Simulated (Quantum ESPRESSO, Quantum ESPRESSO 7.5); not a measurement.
## 2H-WS2, 1 layer, rectangular cell: a series in strain along the first axis

What law, if any, do the results for 2H-WS2, 1 layer, rectangular cell follow against strain along the first axis?

Program: Quantum ESPRESSO 7.5. Level of theory: plane-wave DFT, PBE, GBRV ultrasoft pseudopotentials. Results are calculated unless marked as measured.

### Step 1. The starting structure

The cell holds 6 atoms: 4 S and 2 W. Cell: a = 3.180 Å, b = 5.508 Å, c = 18.476 Å, α = 90.0°, β = 90.0°, γ = 90.0°. It derives from WS2. Vacuum lies along c.

Set-up: Cell and atoms are first relaxed; each strained cell is then held, the other axis too, and the atoms relax in it. A periodic run with 15 Å of vacuum in the starting cell gives the vacuum levels, and bands follow along a path.

Members -2, -1, 0, 1 and 2 took the same steps and show in the table alone.

### Step 2. Relaxing cell and ions of the reference

What the set-up leaves free in this member is relaxed.

ref.relax.in reads:

```
&control
  prefix = 'ref.relax'
  outdir = './out'
  pseudo_dir = './pseudo'
  nstep = 80
  forc_conv_thr = 0.0004
  calculation = 'vc-relax'
  etot_conv_thr = 1e-06
/
&system
  ibrav = 0
  nat = 6
  ntyp = 2
  ecutwfc = 50
  ecutrho = 250
  occupations = 'smearing'
  smearing = 'fd'
  degauss = 0.004
/
&electrons
  conv_thr = 1e-09
  mixing_beta = 0.4
  electron_maxstep = 120
  mixing_mode = 'plain'
/
&ions
/
&cell
  cell_dofree = '2Dxy'
  press_conv_thr = 0.3
/
ATOMIC_SPECIES
  S   32.0600  s_pbe_v1.4.uspp.F.UPF
  W   183.8400  w_pbe_v1.2.uspp.F.UPF
CELL_PARAMETERS angstrom
  3.18000000000000 0.00000000000000 0.00000000000000
  0.00000000000000 5.50792156806903 0.00000000000000
  0.00000000000000 0.00000000000000 18.47562023241895
ATOMIC_POSITIONS crystal
  S   0.999999999900 0.333333333400 0.405940363877
  S   0.500000000000 0.833333333300 0.405940363877
  W   0.000000000000 0.000000000000 0.500000000000
  W   0.500000000000 0.500000000000 0.500000000000
  S   0.999999999900 0.333333333400 0.594059636123
  S   0.500000000000 0.833333333300 0.594059636123
K_POINTS automatic
  10 6 1 0 0 0
```

Command:

```sh
OMP_NUM_THREADS=1 mpirun -n 4 pw.x -nk 4 -in ref.relax.in > ref.relax.out
```

Log:

```text
Program PWSCF v.7.5 starts
[citation notice left out]

     Parallel version (MPI & OpenMP), running on       4 processor cores
     Number of MPI processes:                 4
     Threads/MPI process:                     1

     MPI processes distributed on     1 nodes
[...]
Current dimensions of program PWSCF are:
     Max number of different atomic species (ntypx) = 10
     Max number of k-points (npk) =  40000
     Max angular momentum in pseudopotentials (lmaxx) =  4
     Found identity + ( -0.5000  0.5000  0.0000) symmetry
     This is a supercell, fractional translations are disabled
     Message from routine setup:
     using ibrav=0 with symmetry is DISCOURAGED, use correct ibrav instead

     K-points division:     npool     =       4
     Subspace diagonalization in iterative solution of the eigenvalue problem:
     a serial algorithm will be used

     G-vector sticks info
     --------------------
     sticks:   dense  smooth     PW     G-vecs:    dense   smooth      PW
     Sum        1247     993    295               145685   104361   16727

     Using Slab Decomposition

     bravais-lattice index     =            0
     lattice parameter (alat)  =       6.0093  a.u.
     unit-cell volume          =    2183.7881 (a.u.)^3
     number of atoms/cell      =            6
     number of atomic types    =            2
     number of electrons       =        52.00
     number of Kohn-Sham states=           31
     kinetic-energy cutoff     =      50.0000  Ry
     charge density cutoff     =     250.0000  Ry
     scf convergence threshold =      1.0E-09
     mixing beta               =       0.4000
     number of iterations used =            8  plain     mixing
     energy convergence thresh.=      1.0E-06
     force convergence thresh. =      4.0E-04
     press convergence thresh. =      3.0E-01
     Exchange-correlation= SLA  PW   PBE  PBE
                           (   1   4   3   4   0   0   0)
     nstep                     =           80

     celldm(1)=   6.009329  celldm(2)=   0.000000  celldm(3)=   0.000000
     celldm(4)=   0.000000  celldm(5)=   0.000000  celldm(6)=   0.000000

     crystal axes: (cart. coord. in units of alat)
               a(1) = (   1.000000   0.000000   0.000000 )
               a(2) = (   0.000000   1.732051   0.000000 )
               a(3) = (   0.000000   0.000000   5.809943 )

     reciprocal axes: (cart. coord. in units 2 pi/alat)
               b(1) = (  1.000000  0.000000  0.000000 )
               b(2) = (  0.000000  0.577350  0.000000 )
               b(3) = (  0.000000  0.000000  0.172119 )

     PseudoPot. # 1 for S  read from file:
     ./pseudo/s_pbe_v1.4.uspp.F.UPF
     Pseudo is Ultrasoft + core correction, Zval =  6.0
     Generated by new atomic code, or converted to UPF format
     Using radial grid of  907 points,  6 beta functions with:
                l(1) =   0
                l(2) =   0
                l(3) =   1
                l(4) =   1
                l(5) =   2
                l(6) =   2
     Q(r) pseudized with  8 coefficients,  rinner =    1.300   1.300   1.300
                                                       1.300   1.300

     PseudoPot. # 2 for W  read from file:
     ./pseudo/w_pbe_v1.2.uspp.F.UPF
     Pseudo is Ultrasoft + core correction, Zval = 14.0
     Generated by new atomic code, or converted to UPF format
     Using radial grid of  923 points,  8 beta functions with:
                l(1) =   0
                l(2) =   0
                l(3) =   0
                l(4) =   1
                l(5) =   1
                l(6) =   2
                l(7) =   2
                l(8) =   3
     Q(r) pseudized with  6 coefficients,  rinner =    1.350   1.350   1.350
                                                       1.350   1.350   1.350
                                                       1.350

     atomic species   valence    mass     pseudopotential
     S                 6.00    32.06000     S ( 1.00)
     W                14.00   183.84000     W ( 1.00)

      4 Sym. Ops. (no inversion) found

   Cartesian axes

     site n.     atom                  positions (alat units)
         1        S      tau(   1) = (   1.0000000   0.5773503   2.3584906  )
         2        S      tau(   2) = (   0.5000000   1.4433757   2.3584906  )
         3        W      tau(   3) = (   0.0000000   0.0000000   2.9049717  )
         4        W      tau(   4) = (   0.5000000   0.8660254   2.9049717  )
         5        S      tau(   5) = (   1.0000000   0.5773503   3.4514529  )
         6        S      tau(   6) = (   0.5000000   1.4433757   3.4514529  )

     number of k points=    24  Fermi-Dirac smearing, width (Ry)=  0.0040
                       cart. coord. in units 2pi/alat
        k(    1) = (   0.0000000   0.0000000   0.0000000), wk =   0.0333333
        k(    2) = (   0.0000000   0.0962250   0.0000000), wk =   0.0666667
        k(    3) = (   0.0000000   0.1924501   0.0000000), wk =   0.0666667
        k(    4) = (   0.0000000  -0.2886751   0.0000000), wk =   0.0333333
        k(    5) = (   0.1000000   0.0000000   0.0000000), wk =   0.0666667
        k(    6) = (   0.1000000   0.0962250   0.0000000), wk =   0.1333333
        k(    7) = (   0.1000000   0.1924501   0.0000000), wk =   0.1333333
        k(    8) = (   0.1000000  -0.2886751   0.0000000), wk =   0.0666667
        k(    9) = (   0.2000000   0.0000000   0.0000000), wk =   0.0666667
        k(   10) = (   0.2000000   0.0962250   0.0000000), wk =   0.1333333
[...]
k(   24) = (  -0.5000000  -0.2886751   0.0000000), wk =   0.0333333

     Dense  grid:   145685 G-vectors     FFT dimensions: (  32,  54, 180)

     Smooth grid:   104361 G-vectors     FFT dimensions: (  27,  48, 160)

     Estimated max dynamical RAM per process >     392.00 MB

     Estimated total dynamical RAM >       1.43 GB

     Check: negative core charge=   -0.000001

     Initial potential from superposition of free atoms

     starting charge      51.7992, renormalised to      52.0000

     negative rho (up, down):  1.293E-01 0.000E+00
     Starting wfcs are   42 randomized atomic wfcs

     total cpu time spent up to now is        3.5 secs

     per-process dynamical memory:   159.7 Mb

     Self-consistent Calculation

     iteration #  1     ecut=    50.00 Ry     beta= 0.40
     Davidson diagonalization with overlap
     ethr =  1.00E-02,  avg # of iterations =  2.0

     Threshold (ethr) on eigenvalues was too large:
     Diagonalizing with lowered threshold

     Davidson diagonalization with overlap
[...]
hartree contribution      =     985.65634111 Ry
     xc contribution           =    -116.26897839 Ry
     ewald contribution        =     686.00163700 Ry

     convergence has been achieved in  12 iterations

     negative rho (up, down):  1.376E-01 0.000E+00

     Forces acting on atoms (cartesian axes, Ry/au):

     atom    1 type  1   force =     0.00000000    0.00000058    0.03103427
     atom    2 type  1   force =     0.00000000    0.00000041    0.03103369
     atom    3 type  2   force =     0.00000000    0.00000088    0.00000000
     atom    4 type  2   force =     0.00000000   -0.00000287    0.00000000
     atom    5 type  1   force =     0.00000000    0.00000058   -0.03103427
     atom    6 type  1   force =     0.00000000    0.00000041   -0.03103369

     Total force =     0.062068     Total SCF correction =     0.000011

     Computing stress (Cartesian axis) and pressure

     negative rho (up, down):  1.376E-01 0.000E+00
          total   stress  (Ry/bohr**3)                   (kbar)     P=       -8.37
   0.00000548   0.00000000   0.00000000            0.81        0.00        0.00
   0.00000000   0.00000555   0.00000000            0.00        0.82        0.00
   0.00000000   0.00000000  -0.00018178            0.00        0.00      -26.74

     Energy error            =      2.3E-02 Ry
     Gradient error          =      3.1E-02 Ry/Bohr
     Cell gradient error     =      8.2E-01 kbar

     number of scf cycles    =   3
     number of bfgs steps    =   2

     enthalpy           old  =    -415.0107526529 Ry
     enthalpy           new  =    -415.0337837088 Ry

     CASE: enthalpy          _new < enthalpy          _old

     new trust radius        =       0.0849676008 bohr
     new conv_thr            =       0.0000000008 Ry

     new unit-cell volume =   2146.02539 a.u.^3 (   318.00815 Ang^3 )
     density =      2.58954 g/cm^3

CELL_PARAMETERS (angstrom)
   3.152375864   0.000000000   0.000000000
   0.000000000   5.460108023   0.000000000
   0.000000000   0.000000000  18.475620232

ATOMIC_POSITIONS (crystal)
S                0.9999999999        0.3333333055        0.4143606752
S                0.5000000000        0.8333332905        0.4143606882
W                0.0000000000        0.0000001634        0.5000000000
W                0.5000000000        0.4999999781        0.5000000000
S                0.9999999999        0.3333333055        0.5856393248
S                0.5000000000        0.8333332905        0.5856393118

[...]
NEW-OLD atomic charge density approx. for the potential
     New effective cutoffs (rho, wfc):  254.22   50.88

     Check: negative core charge=   -0.000001

     negative rho (up, down):  1.375E-01 0.000E+00

     total cpu time spent up to now is      280.6 secs

     per-process dynamical memory:   197.4 Mb

[...]
!    total energy              =    -415.03865132 Ry
[...]
Total force =     0.004449     Total SCF correction =     0.000023
[...]
number of bfgs steps    =   3
[...]
new trust radius        =       0.0165275321 bohr
[...]
!    total energy              =    -415.03918454 Ry
[...]
Total force =     0.001601     Total SCF correction =     0.000014
[...]
number of bfgs steps    =   4
[...]
new trust radius        =       0.0247912817 bohr
[...]
!    total energy              =    -415.03976279 Ry
[...]
Total force =     0.003498     Total SCF correction =     0.000006
[...]
number of bfgs steps    =   5
[...]
new trust radius        =       0.0371868772 bohr
[...]
Self-consistent Calculation

     iteration #  1     ecut=    50.00 Ry     beta= 0.40
     Davidson diagonalization with overlap
     ethr =  1.00E-06,  avg # of iterations =  4.9

     negative rho (up, down):  1.377E-01 0.000E+00

     total cpu time spent up to now is      533.1 secs

     total energy              =    -415.04020098 Ry
     estimated scf accuracy    <       0.00010696 Ry

[...]
iteration # 11     ecut=    50.00 Ry     beta= 0.40
[...]
negative rho (up, down):  1.377E-01 0.000E+00

[...]
End of self-consistent calculation

          k = 0.0000 0.0000 0.0000 ( 13061 PWs)   bands (ev):

   -74.2049 -74.1881 -38.6176 -38.4430 -38.3815 -38.3638 -38.2852 -38.2851
   -14.9059 -13.2971 -12.7820 -12.5342  -6.6296  -6.5048  -5.3010  -4.5658
    -3.5350  -2.9663  -2.9662  -2.3162  -2.3025  -1.7416  -1.7415  -1.4044
    -1.0921  -0.2442   2.7125   2.7286   2.7287   2.8589   2.8590

          k = 0.0000 0.0963 0.0000 ( 13055 PWs)   bands (ev):

   -74.2038 -74.1892 -38.5959 -38.4389 -38.3856 -38.3586 -38.3081 -38.2904
   -14.7916 -13.2542 -12.9703 -12.5961  -6.4173  -6.3669  -5.1268  -4.5552
    -3.4485  -3.2663  -2.8543  -2.6795  -2.2655  -1.9216  -1.5687  -1.4847
    -1.2561  -0.2984   2.5771   2.5944   2.6286   2.7582   2.8441

          k = 0.0000 0.1925 0.0000 ( 13054 PWs)   bands (ev):

   -74.2007 -74.1923 -38.5362 -38.4277 -38.3970 -38.3701 -38.3443 -38.3049
   -14.4660 -13.4334 -13.1322 -12.7553  -5.9948  -5.9071  -4.6540  -4.6494
    -3.9622  -3.3163  -3.1969  -2.5463  -2.3418  -2.1036  -1.7357  -1.5766
    -1.3650  -0.5505   2.1740   2.4067   2.4093   2.5412   2.6416

          k = 0.0000-0.2888 0.0000 ( 12976 PWs)   bands (ev):

   -74.1965 -74.1965 -38.4537 -38.4537 -38.4123 -38.4123 -38.3246 -38.3246
   -13.9818 -13.9818 -12.9528 -12.9528  -5.6179  -5.6179  -4.6303  -4.6303
    -4.0059  -4.0059  -2.8076  -2.8076  -2.1286  -2.1286  -1.8349  -1.8349
    -1.0308  -1.0308   2.1248   2.1248   2.3803   2.3803   2.9919

          k = 0.1000 0.0000 0.0000 ( 13053 PWs)   bands (ev):

   -74.2037 -74.1877 -38.6076 -38.4386 -38.3839 -38.3801 -38.3096 -38.2911
   -14.7826 -13.2508 -12.7260 -12.5033  -6.4783  -6.3560  -5.4045  -4.5155
    -3.5838  -3.2876  -2.8468  -2.6973  -2.2998  -2.1831  -1.9570  -1.5446
    -0.7663  -0.3032   2.5620   2.6145   2.6230   2.7465   2.9639

          k = 0.1000 0.0963 0.0000 ( 13046 PWs)   bands (ev):

   -74.2026 -74.1888 -38.5883 -38.4347 -38.3840 -38.3776 -38.3312 -38.2962
   -14.6714 -13.2091 -12.9063 -12.5645  -6.2892  -6.2247  -5.2137  -4.4979
    -3.5754  -3.5460  -2.9405  -2.7408  -2.2405  -2.1876  -2.1227  -1.5039
    -0.9120  -0.3755   2.3765   2.4812   2.5794   2.6616   2.9954

[...]
the Fermi energy is     0.7795 ev

!    total energy              =    -415.04026146 Ry
     estimated scf accuracy    <          1.4E-11 Ry
     smearing contrib. (-TS)   =      -0.00000000 Ry
     internal energy E=F+TS    =    -415.04026146 Ry

     The total energy is F=E-TS. E is the sum of the following terms:
     one-electron contribution =   -1969.30868108 Ry
     hartree contribution      =     984.83819180 Ry
     xc contribution           =    -116.35555926 Ry
     ewald contribution        =     685.78578708 Ry

     convergence has been achieved in  11 iterations

     negative rho (up, down):  1.377E-01 0.000E+00

     Forces acting on atoms (cartesian axes, Ry/au):

     atom    1 type  1   force =     0.00000000   -0.00000053    0.00130344
     atom    2 type  1   force =     0.00000000   -0.00000042    0.00130309
     atom    3 type  2   force =     0.00000000    0.00000120    0.00000000
     atom    4 type  2   force =     0.00000000    0.00000070    0.00000000
     atom    5 type  1   force =     0.00000000   -0.00000053   -0.00130344
     atom    6 type  1   force =     0.00000000   -0.00000042   -0.00130309

     Total force =     0.002607     Total SCF correction =     0.000007

     Computing stress (Cartesian axis) and pressure

     negative rho (up, down):  1.377E-01 0.000E+00
          total   stress  (Ry/bohr**3)                   (kbar)     P=        0.66
   0.00001233   0.0
```

It took 14 min on 4 MPI ranks of Arm Neoverse V1, shared host; peak memory 1.6 GiB.

The steps of the relaxation:

```csv
step,energy less that of the first step (eV),largest force (eV/Å),volume (Å³)
1,0.0000,2.5591,323.60
2,-0.4946,1.7936,320.84
3,-0.8079,0.7979,318.53
4,-0.8741,0.0572,318.01
5,-0.8814,0.0206,319.14
6,-0.8893,0.0450,320.85
7,-0.8961,0.0335,323.42
8,-0.8971,0.0072,324.85
9,-0.8972,0.0017,324.87
10,-0.8976,0.0017,324.87
```

| cell as run | before | after | change |
| --- | --- | --- | --- |
| a (Å) | 3.180 | 3.186 | +0.2 % |
| b (Å) | 5.508 | 5.519 | +0.2 % |

The atoms that moved most (Å, along periodic axes as changes of fractional coordinates times the final cell, across vacuum about the mean position):

```
atom     dx     dy      dz  length
  S6  0.000  0.000  -0.165   0.165
  S2  0.000  0.000   0.165   0.165
  S1  0.000  0.000   0.165   0.165
  S5  0.000  0.000  -0.165   0.165
```

 The last row is no step: it is a fresh SCF in the final cell with a new plane-wave basis, -0 meV from the row before.

Read from the output:

```
free energy  : -5646.9120 eV
Fermi energy : 0.7406 eV
```

[end of part 1 of 7]

[Logs are printed without paths, hosts, clocks, repeated set-up lines and the standing remarks that a program may print on its own settings, such as how far it seeks lower states.]

[Hosts, paths, dates, database ids (printed as entryN), source tags and the programs' standing remarks are cut or masked in the printed files.]

[Maps of the electrostatic potential energy from the unnamed code leave out the sawtooth potential of an applied field or a dipole correction, so their vacuum need not be flat; planar profiles and work functions include it.]
